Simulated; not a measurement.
Theory: DFT PBE, scalar-relativistic, plane waves, PAW. All cells share a 420 eV cutoff and Γ-centred k meshes spaced about 0.3 Å⁻¹ or finer (0.25 for metals, 2π included). No spin polarisation.

This relaxed Ga3O4 cell comes from a structure search over trial cells.

```cif
data_structure
_symmetry_space_group_name_H-M 'P 1'
_symmetry_Int_Tables_number 1
_cell_length_a 10.7733
_cell_length_b 10.7733
_cell_length_c 10.7733
_cell_angle_alpha 17.077
_cell_angle_beta 17.077
_cell_angle_gamma 17.077
_cell_volume 94.07
loop_
_atom_site_label
_atom_site_type_symbol
_atom_site_fract_x
_atom_site_fract_y
_atom_site_fract_z
_atom_site_occupancy
Ga1 Ga 0.23956 0.23956 0.23956 1
Ga2 Ga 0.76044 0.76044 0.76044 1
Ga3 Ga 0.00000 0.00000 0.00000 1
O1 O 0.89036 0.89036 0.89036 1
O2 O 0.30183 0.30183 0.30183 1
O3 O 0.10964 0.10964 0.10964 1
O4 O 0.69817 0.69817 0.69817 1
```

Task: Is it a true minimum?

Result: As far as tested, yes. The phonons at Γ show no imaginary mode. (Phonon run: 12×12×12 k mesh, Gaussian smearing of 0.10 eV.) After random moves of the atoms it relaxes back. Other q points weren't tested. The optical modes at Γ run from 55 to 528 cm⁻¹. Ga on a site of symmetry 3m is surrounded by 4 O at 1.91–1.98 Å; around Ga on a site of symmetry -3m lie 6 O at 2.10 Å; O on its first site is surrounded by 3 Ga at 1.91 Å; O on its second site is surrounded by 1 Ga at 1.98 Å and 3 Ga at 2.10 Å.

Weakly bound directions are ill-defined at this level, which has no dispersion term. An odd number of electrons in the primitive cell allows no gap without spin; a larger cell or a magnetic state could open one. Phonons of metals hang on the k mesh and the smearing.

Wall time of the runs, where recorded: PBE cell relaxation (7 atoms), 4 min on one thread; PBE phonon run, 27 min on 3 threads. They ran on Intel Xeon 6975P-C (Granite Rapids). Launch command of the longer: `dft run input.yaml --threads 3 --pin off --max-ram 7680MiB --backend cpu --events-out ev --progress --plain --runs-dir out`. The times give a sense of scale, and aren't a controlled comparison. The hosts were shared with other jobs. The program was a development build.
